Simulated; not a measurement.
## Phonon spectrum of CdO

These are results of DFT PBE, scalar-relativistic, plane waves, PAW, not measurements. Cutoff 420 eV, 12×12×4 k-points (Γ-centred), Fermi-Dirac smearing of 0.15 eV. No spin polarisation. Phonons by linear response, acoustic sum rule imposed.

Relaxed structure:
```
CELL_PARAMETERS angstrom
3.33904 0.00000 0.00000
-1.66952 2.89169 0.00000
0.00000 0.00000 11.33549
ATOMIC_POSITIONS crystal
Cd 0.66667 0.33333 0.12261
Cd 0.66667 0.33333 0.37739
Cd 0.33333 0.66667 0.62261
Cd 0.33333 0.66667 0.87739
O 0.00000 0.00000 0.00000
O 0.33333 0.66667 0.25000
O 0.00000 0.00000 0.50000
O 0.66667 0.33333 0.75000
```

The cell was found from a structure generator's guess, not taken from experiment. In a metal, frequencies and elastic constants depend on the k mesh and the smearing, soft modes and shear constants most. The q mesh is coarse, so values between its points are rough. A semilocal functional can close a gap that the real compound has.

Force constants from linear response on a 3×3×1 q mesh.

Question: Is the structure dynamically stable on this mesh?

Answer: Yes, on this mesh: no mode is imaginary.

Question: Give the frequencies (cm⁻¹; i marks imaginary ones) at the irreducible q points, in fractions of the reciprocal vectors.

Answer:
```json
{"q": "0.000 0.000 0.000", "star": "1", "frequencies": "0 0 0 25 25 65 65 77 77 136 151 193 193 208 210 210 215 215 224 226 226 394 406 408"}
{"q": "0.000 0.333 0.000", "star": "6", "frequencies": "63 72 72 86 87 90 116 120 147 148 159 173 190 195 242 244 259 275 277 333 347 370 381 406"}
{"q": "0.333 0.333 0.000", "star": "2", "frequencies": "87 87 109 112 116 116 135 135 146 148 148 150 212 212 217 277 311 311 321 348 348 349 370 370"}
```

Cost: the PBE phonon run behind this needed 16 min of wall time on 4 threads of Arm Neoverse V1, with a peak memory of 4.6 GiB. Command: `dft run input.yaml --threads 4 --pin off --max-ram 8192MiB --backend cpu --events-out ev --progress --plain --runs-dir out`. The host was shared with other jobs. The program was a development build.
